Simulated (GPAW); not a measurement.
Wanted: a Python script for a GPAW 26.7.0 run.

```
Task                           : single point from a typed occupation
Functional                     : r2SCAN
Potentials or basis            : GPAW PAW data sets (gpaw-data 1.2.1)
Cutoff                         : 600 eV
Basis                          : pw
k mesh                         : 6 × 6 × 6
Occupations                    : gaussian, width 0.05 eV
Spin                           : collinear spin, ferromagnetic start
Starting moments               : [3.0, 0.0] μB
Hubbard terms                  : V d U = 4 eV
Maxiter                        : 120
start of the occupation matrix : atoms
Convergence                    : density=0.0001 energy=1e-05
```

The structure of VSe lies in POSCAR:

```
VSe
1.0
    3.3195141700      0.0000000000      0.0000000000
    0.0000000000      3.3195141700      0.0000000000
    0.0000000000      0.0000000000      3.3195141700
V Se
1 1
Direct
    0.0000000000      0.0000000000      0.0000000000
    0.5000000000      0.5000000000      0.5000000000
```

The cell comes from a database or a generator and needn't be the stable form of this composition.

These files were run (other wordings do the same):

run.py

```python
import numpy as np
from ase.io import read
from gpaw import PW
from gpaw.dft import DFT
from gpaw.hubbard import aoom

atoms = read('POSCAR')
atoms.set_initial_magnetic_moments([3.0, 0.0])

dft = DFT(atoms,
          mode=PW(600),
          xc='MGGA_X_R2SCAN+MGGA_C_R2SCAN',
          kpts={'size': (6, 6, 6), 'gamma': True},
          occupations={'name': 'methfessel-paxton', 'order': 0, 'width': 0.05},
          setups={'V': ':d,4.0'},
          nbands=22,
          convergence={'density': 0.0001, 'energy': 1e-05},
          maxiter=120,
          txt='gpaw.txt')
print(f'Energy: {dft.calculate_energy():.6f} eV')
print('Forces (eV/A):')
print(dft.calculate_forces().round(4))
print('Stress (eV/A^3):', dft.calculate_stress().round(6))
print('Moments:', dft.magmoms()[1][:, 2].round(3))
dft.write_converged()
dft.write_gpw_file('gs.gpw')
for a, l in {0: 2}.items():
    setup = dft.setups[a]
    for s, D_ii in enumerate(dft.density.D_asii[a]):
        n_mm = aoom(D_ii, l, setup.l_j, setup.n_j, setup.N0_q)[0]
        print(f'atom {a} spin {s} trace {n_mm.trace():.4f} eigenvalues', *np.linalg.eigvalsh(n_mm).round(3))
        np.savetxt(f'occupation-{a}-{s}.dat', n_mm, fmt='%8.4f')
```

Potentials or basis: GPAW PAW data sets (gpaw-data 1.2.1), pw.

Launch:

```bash
$ OMP_NUM_THREADS=1 python run.py
```

It gave:

| Property | Result |
| --- | --- |
| Pressure | 4.4 GPa |
| Band gap on the k mesh | none (metal or under the smearing width) |
| Net moment | 3.00 μB per cell |
| Site moments | V +2.84; Se -0.27 μB |

Caveat: the PAW data sets were made with another functional, which shifts forces and pressure a little.

Wall time 70 s on 1 thread of Intel(R) Xeon(R) Platinum 8488C (Sapphire Rapids) (shared host), peak memory 0.27 GiB.
